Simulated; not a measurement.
Rb, simple cubic: geometry optimisation

Method: DFT, LDA (PW92), plane waves (420 eV) with PAW, scalar-relativistic. (PAW data from PBE, frozen cores regenerated.)

k-point mesh 7×7×7, Fermi-Dirac smearing 0.1 eV, no spin polarisation. Cell and atoms relax.

Starting structure:

```
Rb
1.0
     4.54801    0.00000    0.00000
     0.00000    4.54801    0.00000
     0.00000    0.00000    4.54801
Rb
1
Direct
  0.00000 0.00000 0.00000
```

Task: What cell does the relaxation end in?

Result: Pm-3m with a = 4.395 Å; 84.88 Å³ per atom against 94.07 at the start (-9.8 %).

Task: How much energy does the relaxation gain?

Result: 7.7 meV per atom.

The run behind this took 1.3 s on 2 threads of Intel Xeon 6975P-C (Granite Rapids). The host was shared, so the time is rough. The program was a development build.
